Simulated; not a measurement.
A trial structure of C was built thus: 4-connected net of one element (C222, No. 21). Lengths were set from tabulated atomic sizes, so they are only a guess.

```yaml
crystal:
  lattice:
    - [1.47838, -3.34699, 0.00000]
    - [1.47838, 3.34699, 0.00000]
    - [0.00000, 0.00000, 2.41203]
  atoms:
    - { symbol: C, position: [0.50000, 0.50000, 0.00000] }
    - { symbol: C, position: [0.28916, 0.00712, 0.24056] }
    - { symbol: C, position: [0.71084, 0.99288, 0.24056] }
    - { symbol: C, position: [0.99288, 0.71084, 0.75944] }
    - { symbol: C, position: [0.00712, 0.28916, 0.75944] }
```

Level of theory: DFT PBE, scalar-relativistic, plane waves, PAW. Cutoff 420 eV, Gaussian smearing, Γ-centred meshes. Cell and atoms relax first on a coarse mesh and then on a converged one. In between, the cell is made exact in the group found at 0.06 Å. The steps can't lower the symmetry of their start. No spin polarisation.

A guess keeps its type if space group and coordination stay and the shape of the cell changes little (axis ratios within about 15 %, angles within 6°); the volume may change.

**Question.** Does this structure survive the relaxation?

**Answer.** It keeps its type. The symmetry stays C222 (No. 21). The volume per atom grows by 17.5 %, from 4.8 to 5.6 Å³. The shortest distance goes from 1.45 Å (C–C) to 1.52 Å (C–C). Counting neighbours within 15 % of an atom's shortest distance, the start has C 4 and the end C 4.

The last run used an 8×8×10 mesh (in the run's order of axes) for its 5-atom cell and Gaussian smearing of 0.02 eV. A structure relaxed within its symmetry needn't be a true minimum. Another cell of C relaxed alike, in P6/mmm, lies 0.99 eV/atom lower, so this cell isn't the stable form at this level.

Wall-clock times, where recorded: PBE single point (5 atoms), 1.5 s; PBE cell relaxation (3 runs, 2 to 5 atoms), 12 to 18 s each. They ran on one thread of Arm Neoverse V1 or Intel Xeon Platinum 8488C (Sapphire Rapids). Launch command: `dft run input.yaml --threads 1 --pin off --max-ram 2560MiB --backend cpu --events-out ev --progress --plain --runs-dir out`. Each time covers all that its run computed. The hosts were shared, and the program was a development build.
